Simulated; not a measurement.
All numbers below come from DFT PBE, scalar-relativistic, plane waves, PAW. Cutoff 420 eV, Γ-centred meshes of about 0.25 Å⁻¹ or finer for metals and 0.3 Å⁻¹ for insulators (2π included), Gaussian smearing. No spin polarisation.

Temperature and zero-point effects are left out.

Two relaxed structures of PC2:

1. Space group C2/m (No. 12), monoclinic, a = 4.639 Å, b = 8.165 Å, c = 4.263 Å, β = 109.8°. P is surrounded by 2 C at 1.83 Å and 1 P at 2.20 Å; C is surrounded by 2 C at 1.41–1.44 Å and 1 P at 1.83 Å.

2. Space group R-3m (No. 166), trigonal, a = 2.776 Å, c = 30.862 Å. P is surrounded by 3 C at 1.83 Å; C on its first site has 1 C at 1.53 Å and 3 C at 1.68 Å; C on its second site is surrounded by 1 C at 1.53 Å and 3 P at 1.83 Å.

Problem. Which form is favoured at zero pressure, and by what margin per atom?

Solution. Cell 1 is lower, by 11 meV/atom. Cell 1 has space group C2/m (No. 12), 12.7 Å³/atom and no gap on its mesh; cell 2 has space group R-3m (No. 166), 11.4 Å³/atom and a gap of 1.89 eV. Counting C atoms around P (those within 1.25 times the shortest such distance or 1.15 times the sum of covalent radii, 1.27 where that leaves under three), cell 1 has P 2 and cell 2 has P 3. Cell 1 holds P–P pairs (shortest 2.20 Å) and C–C chains (shortest 1.41 Å); cell 2 holds C–C nets (shortest 1.53 Å). Even the lower one lies +0.44 eV/atom against the reference forms of the elements (uncorrected), so neither is stable at this level. Both come from trial cells of a structure search, whose lowest cell (Immm, 17.3 Å³/atom) lies 68 meV/atom below the lower of the two.

For metals, differences of a few meV/atom aren't resolved. Weakly bound directions are ill-defined at this level, which has no dispersion term (C2/m, R-3m), and this can change margins and order among such cells. Kohn–Sham gaps at this level usually fall short of measured ones. Trial moments fell under 0.15 μB along the way in C2/m; another start might hold them. With atoms moved at random, cell 1 and cell 2 came back. Some candidate types were left out of the draw beforehand, so a known form may be missing.

Wall time of the runs with 6 atoms in the input, where recorded: PBE single point (2 runs), 5.9 s each; PBE cell relaxation (3 runs), 74 s to 3.7 min each. They ran on one thread of Intel Xeon Platinum 8488C (Sapphire Rapids). Launch command: `dft run input.yaml --threads 1 --pin off --max-ram 2560MiB --backend cpu --events-out ev --progress --plain --runs-dir out`. This isn't a like-for-like benchmark. The hosts were shared, and the program was a development build.
